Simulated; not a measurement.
## MoSi2-type SrBr2: a workflow

The computed numbers are results of PBE, scalar-relativistic (no spin polarisation) in a plane-wave PAW code at 420 eV, 12×12×12 k-mesh, Gaussian smearing of 0.05 eV; PAW files: the program's generated set soft_2.

The start was a prototype's sites filled with these elements. The Crystallography Open Database lists the compound in space groups Pnma, P4/n, so this is a trial structure.

The start:

```
Sr Br
1.0
    -2.03547    2.03547    4.98191
     2.03547   -2.03547    4.98191
     2.03547    2.03547   -4.98191
Sr Br
1 2
Cartesian
  0.0000 0.0000 0.0000
  0.0000 0.0000 3.3409
  0.0000 0.0000 6.6230
```

The runs in order:

```
run  level    k-mesh                    kind  V (Å³/atom)  P (GPa)  E − E(final) (meV/atom)  gap on the mesh (eV)
  1    PBE  12×12×12  cell and atoms relaxed        35.97      0.0                      0.0                  3.20
  2    PBE  12×12×12  cell and atoms relaxed        35.97      0.0                      0.0                  3.20
```

The final structure (symmetry read at 0.01 Å). The structure is tetragonal, space group I4/mmm (No. 139). Conventional cell: a = 3.880 Å, b = 3.880 Å, c = 14.337 Å, α = 90.00°, β = 90.00°, γ = 90.00°. Around Sr (site symmetry 4/mmm) lie 8 Br at 3.24 Å. Br (site symmetry 4mm) is surrounded by 4 Sr at 3.24 Å and 1 Br at 3.45 Å. (Shells end 15 % past the nearest neighbour.)

| atom | site | symmetry | x | y | z |
| --- | --- | --- | --- | --- | --- |
| Sr | 2a | 4/mmm | 0.0000 | 0.0000 | 0.0000 |
| Br | 4e | 4mm | 0.0000 | 0.0000 | 0.3797 |

- At the final geometry the gap, band path included, is 3.20 eV.
- Against the elements' standard states, run alike and uncorrected, the formation energy is -1.97 eV/atom.
- The runs in the table took roughly 7 core-minutes.

**Reading the result.**

Formal charges Sr²⁺, Br⁻ balance and leave closed shells on every ion, so a band insulator is expected, and the gap is 3.20 eV.

Shannon's ionic radii give a check on the bond lengths: Sr²⁺ with 8 neighbours 1.26 Å + Br⁻ 1.96 Å (six-fold value) = 3.22 Å against a computed mean of 3.24 Å. Sums and bonds agree within 3 %, so ion sizes set the bond lengths.

Kohn–Sham gaps of semilocal functionals lie under measured ones, often by a third or more. The structure is built of weakly bound layers, and this functional has no dispersion term, so their spacing and all that hangs on it (volume, the soft elastic constants, low modes, dielectric constants) are poorly given.

Hardware used for the timed run behind this: 2 threads of Arm Neoverse V1. The host was shared, and the program was a development build.
